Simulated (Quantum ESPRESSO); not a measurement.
## ZrAs: single point with PBE

Crystal: ZrAs.

```
Zr As
1.0
     3.95900    0.00000    0.00000
    -1.97950    3.42860    0.00000
     0.00000    0.00000    6.46330
Zr As
2 2
Direct
  0.33333 0.66667 0.00000
  0.66667 0.33333 0.50000
  0.33333 0.66667 0.38500
  0.66667 0.33333 0.88500
```

The cell was built by a generator and needn't be a form met in nature.

```json
{
  "Program": "Quantum ESPRESSO 7.5",
  "Task": "single point",
  "Functional": "PBE",
  "Potentials or basis": "SSSP 1.3 efficiency PBE",
  "Cutoff": "748 eV",
  "Density cutoff": "5987 eV",
  "k mesh": "8 × 8 × 4",
  "Occupations": "fermi-dirac, width 0.05 eV",
  "Spin": "no spin polarisation",
  "Mixing beta": "0.5",
  "Most SCF iterations": "120",
  "SCF threshold": "8e-10 Ry"
}
```

| Property | Result |
| --- | --- |
| Pressure | 28.6 GPa |
| Largest force | 0.765 eV/Å |
| Band gap on the k mesh | none (metal or under the smearing width) |

Forces on the atoms (eV/Å):
```
Zr   0.000  0.000  0.765
Zr   0.000  0.000  0.765
As   0.000  0.000 -0.765
As   0.000  0.000 -0.765
```

Stress tensor (GPa, compression positive):
```
32.86  0.00  0.00
 0.00 32.86  0.00
 0.00  0.00 19.98
```

Levels at points of the mesh, in eV from the Fermi level:
| k point | band 15 | band 16 | band 17 | band 18 | band 19 | band 20 |
| --- | --- | --- | --- | --- | --- | --- |
| (0.00, 0.00, 0.00) | -3.35 | -3.35 | 0.01 | 0.01 | 1.50 | 1.50 |
| (0.00, 0.00, -0.50) | -3.60 | -3.60 | 0.89 | 0.89 | 0.89 | 0.89 |
| (0.00, -0.50, 0.00) | -2.55 | -2.09 | -0.85 | 0.17 | 1.16 | 1.19 |
| (0.00, -0.50, -0.50) | -2.66 | -2.66 | 0.45 | 0.45 | 1.42 | 1.42 |

Run time: 30 s on 1 thread of AMD EPYC 9R45 96-Core Processor (Zen 5), on a shared host, peak memory 0.4 GiB.

Caveat: the pressure on the cell as given is tens of GPa.
